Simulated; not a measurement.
Method: DFT PBE, scalar-relativistic, plane waves, PAW. Cutoff 420 eV, Γ-centred meshes of about 0.25 Å⁻¹ or finer for metals and 0.3 Å⁻¹ for insulators (2π included), Gaussian smearing. No spin polarisation.

Temperature and zero-point effects are left out.

Compare these two cells of ZnS₄, each relaxed at this level.

A.

```yaml
crystal:
  lattice:
    - [3.20766, -2.40568, 0.00000]
    - [3.20766, 2.40568, 0.00000]
    - [-2.27982, 0.00000, 7.15651]
  atoms:
    - { symbol: Zn, position: [0.03181, 0.96819, 0.00000] }
    - { symbol: S, position: [0.43937, 0.00311, 0.82287] }
    - { symbol: S, position: [0.66162, 0.63169, 0.59303] }
    - { symbol: S, position: [0.99689, 0.56063, 0.17713] }
    - { symbol: S, position: [0.36831, 0.33838, 0.40697] }
```

B.

```yaml
crystal:
  lattice:
    - [4.24550, 0.00000, 0.00000]
    - [0.00000, 6.44548, 0.00000]
    - [-1.77780, 0.00000, 4.44142]
  atoms:
    - { symbol: Zn, position: [0.50000, 0.50000, 0.00000] }
    - { symbol: S, position: [0.31722, 0.26067, 0.29639] }
    - { symbol: S, position: [0.31722, 0.73933, 0.29639] }
    - { symbol: S, position: [0.68278, 0.26067, 0.70361] }
    - { symbol: S, position: [0.68278, 0.73933, 0.70361] }
```

Question: Which is lower in energy, and by how much?

Answer: A is lower, by 122 meV/atom. A has space group C2 (No. 5), 22.1 Å³/atom and a gap of 1.45 eV on its mesh; B has space group P2/m (No. 10), 24.3 Å³/atom and no gap. A holds S–S units of three or more atoms (shortest 1.97 Å); B holds S–S pairs (shortest 1.99 Å). In A, Zn has 4 S at 2.39–2.41 Å; around S on its first site lie 1 S at 2.18 Å and 2 Zn at 2.39–2.41 Å; S on its second site has 1 S at 1.97 Å and 1 S at 2.18 Å. In B, around Zn lie 4 S at 2.41 Å; S has 1 S at 1.99 Å and 1 Zn at 2.41 Å. Both come from trial cells of a structure search.

No dispersion correction is applied, so the spacing and binding between layers, chains or molecules are poorly described (P2/m), and this can change margins and order among such cells. Kohn–Sham gaps at this level usually fall short of measured ones. With atoms moved at random, A came back. B had no clear such test and can be a saddle point.

Wall times, where recorded: PBE cell relaxation (2 runs, 5 atoms), 2.9 to 6 min each on one thread; PBE phonon run, 8.3 min on 3 threads. They ran on Arm Neoverse V1. Launch command of the longest: `dft run input.yaml --threads 3 --pin off --max-ram 7680MiB --backend cpu --events-out ev --progress --plain --runs-dir out`. Each time covers all that its run computed. The hosts were shared, so the times are rough. The program was a development build.
